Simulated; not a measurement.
## ZrP in the WC-type structure

Level of theory: DFT, PBEsol, scalar-relativistic, no spin polarisation; plane waves to 420 eV with PAW datasets, Γ-centred 10×10×10 mesh, 0.05 eV Gaussian smearing. The datasets are the program's generated set soft_2.

```cif
data_structure
_symmetry_space_group_name_H-M 'P 1'
_symmetry_Int_Tables_number 1
_cell_length_a 3.5406
_cell_length_b 3.5406
_cell_length_c 3.3873
_cell_angle_alpha 90.000
_cell_angle_beta 90.000
_cell_angle_gamma 120.000
_cell_volume 36.77
loop_
_atom_site_label
_atom_site_type_symbol
_atom_site_fract_x
_atom_site_fract_y
_atom_site_fract_z
_atom_site_occupancy
Zr1 Zr 0.00000 0.00000 0.00000 1
P1 P 0.66667 0.33333 0.50000 1
```

This is a trial structure; measured cells of the compound in the Crystallography Open Database are in space group Fm-3m (rock salt).

Problem. Which orbitals carry the states at the Fermi level, and how many states are there?

Solution. Within 0.1 eV of it: Zr 4d 83 %, P 3p 11 % (shares among the projected shells). The density of states at the Fermi level is about 2.6 states/eV per cell, averaged over 0.3 eV.

Density of states (tetrahedra, averaged over 0.5 eV; states/eV per cell of 2 atoms; energy in eV from the Fermi level):

```csv
E (eV),DOS
-5.60,0.06
-5.10,0.29
-4.60,1.53
-4.10,1.56
-3.60,0.91
-3.10,1.27
-2.60,1.34
-2.10,2.17
-1.60,2.27
-1.10,0.62
-0.60,0.51
-0.10,2.19
0.40,1.22
0.90,0.30
1.40,0.48
1.90,1.05
2.40,1.16
2.90,1.31
3.40,2.37
3.90,1.92
4.40,2.55
4.90,1.85
```

With 17 valence electrons in the calculation's cell and no magnetic order, the bands, two electrons each, can't all be full or empty: band theory demands a metal. (Only strong correlation, outside this picture, could make a Mott insulator of it.) A formal count (Zr⁴⁺, P³⁻) leaves 1 electron a formula unit beyond the anions' closed shells. It goes into the bands above the anion p states, which fits the metal found.

Spin polarisation wasn't tried.

Time and hardware: the PBEsol single point behind this (2 atoms in its input) took 9.6 s of wall time on 4 threads (processor not recorded). Command: `dft run input.yaml --threads 4 --pin off --max-ram 4096MiB --backend cpu --events-out ev --progress --plain --runs-dir out`. The program was a development build.
